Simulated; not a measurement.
# NaIn: the cost of one run

Computed with an electronic-structure code (DFT PBE, scalar-relativistic, plane waves, PAW, unless a step's input says otherwise).

### Step 1. Starting point

It takes space group Fd-3m (No. 227, cubic). Conventional cell: a = 7.332 Å, b = 7.332 Å, c = 7.332 Å, α = 90.00°, β = 90.00°, γ = 90.00°. Na (site symmetry -43m) has 4 In at 3.17 Å and 4 Na at 3.17 Å as nearest neighbours. In (site symmetry -43m) has 4 Na at 3.17 Å and 4 In at 3.17 Å as nearest neighbours.

As a file:

```xyz
4
Lattice="0.0000 3.6660 3.6660 3.6660 0.0000 3.6660 3.6660 3.6660 0.0000" Properties=species:S:1:pos:R:3 pbc="T T T"
Na    0.0000    0.0000    0.0000
Na    1.8330    1.8330    1.8330
In    3.6660    3.6660    3.6660
In    5.4990    5.4990    5.4990
```

This is candidate A: structure reported for this formula (Fd-3m, No. 227).

(A quick probe on a coarse mesh, which set the mesh and smearing, is not shown.)

### Step 3. The relaxation (candidate A)

Input file input.yaml:

```yaml
crystal:
  lattice:
    - [0.0, 3.666, 3.666]
    - [3.666, 0.0, 3.666]
    - [3.666, 3.666, 0.0]
  atoms:
    - { symbol: Na, position: [0.0, 0.0, 0.0] }
    - { symbol: Na, position: [0.25, 0.25, 0.25] }
    - { symbol: In, position: [0.5, 0.5, 0.5] }
    - { symbol: In, position: [0.75, 0.75, 0.75] }
basis:
  ecutwfc: 420
kpoints:
  mp_grid: { grid: [12, 12, 12] }
hamiltonian:
  xc: pbe
scf:
  occupations: { method: gaussian, width: 0.1 }
output:
  forces: true
  stress: true
  eigenvalues: true
relax:
  adjacent_minimum: "off"
  f_tol: 0.01
  max_steps: 80
  cell: { stress_tol: 0.05 }
```

Command:

```
dft run input.yaml --threads 1 --pin off --max-ram 2560MiB --backend cpu --events-out ev --progress --plain --runs-dir out
```

What time and memory should one allow on 1 thread of Intel Xeon Platinum 8375C at 2.90GHz (Ice Lake), shared host?

About 40 s, with a peak of 0.52 GiB.
